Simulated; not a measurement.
Level of theory: DFT PBE, scalar-relativistic, plane waves, PAW. Settings: cutoff 420 eV, Γ-centred meshes spaced at most about 0.3 Å⁻¹, and about 0.25 Å⁻¹ or finer for metals (2π included), Gaussian smearing. No spin polarisation in the final relaxations.

Each of these unrelaxed guesses is relaxed in cell and atoms within its symmetry. A guess keeps its type if space group and coordination stay and the shape of the cell changes little (axis ratios within about 15 %, angles within 6°); the volume may change.

1. Nb2O5

Space group Pmmm (No. 47). a = 4.097 Å, b = 4.407 Å, c = 4.907 Å, α = 90.00°, β = 90.00°, γ = 90.00°
```tsv
atom	site	symmetry	x	y	z
Nb	2m	m2m	0.0000	0.7288	0.0000
O	2j	2mm	0.7755	0.0000	0.5000
O	2o	m2m	0.5000	0.7993	0.0000
O	1g	mmm	0.0000	0.5000	0.5000
```

2. Al3InAs4

Space group P-43m (No. 215). a = 5.516 Å, b = 5.516 Å, c = 5.516 Å, α = 90.00°, β = 90.00°, γ = 90.00°
```tsv
atom	site	symmetry	x	y	z
Al	3d	-42.m	0.5000	0.0000	0.0000
In	1b	-43m	0.5000	0.5000	0.5000
As	4e	.3m	0.7500	0.2500	0.7500
```

Task: Which guesses survive the relaxation?

Result: Guess 2 keeps its type.

```csv
guess,kept,start group,end group,V start (Å³/atom),V end,"b/a and c/a, end over start",nearest neighbours start,nearest neighbours end
1,no,Pmmm,Pmmm,12.7,10.6,"1.23, 1.91","Nb 3, O 1/8","Nb 4, O 1/2/4"
2,yes,P-43m,P-43m,21.0,24.8,"1.00, 1.00","Al 4, As 4, In 4","Al 4, As 4, In 4"
```

Neighbours count within 15 % of an atom's shortest distance; end groups are read at 0.02 Å (0.05 Å in metals).

A magnetic state wasn't ruled out in cells without spin, among them Nb2O5 Pmmm. Cells relaxed within their symmetry can be saddle points.

In counts of neighbours, a slash parts the counts of unlike sites.

Cost: of two of the runs behind this (PBE cell relaxation; inputs of 7 to 8 atoms), the shorter needed 54 s of wall time and the longer 3 min, on one thread of Intel Xeon Platinum 8259CL (Skylake/Cascade Lake) or Intel Xeon Platinum 8488C (Sapphire Rapids). Launch command: `dft run input.yaml --threads 1 --pin off --max-ram 2560MiB --backend cpu --events-out ev --progress --plain --runs-dir out`. The hosts were shared with other jobs. The program was a development build.
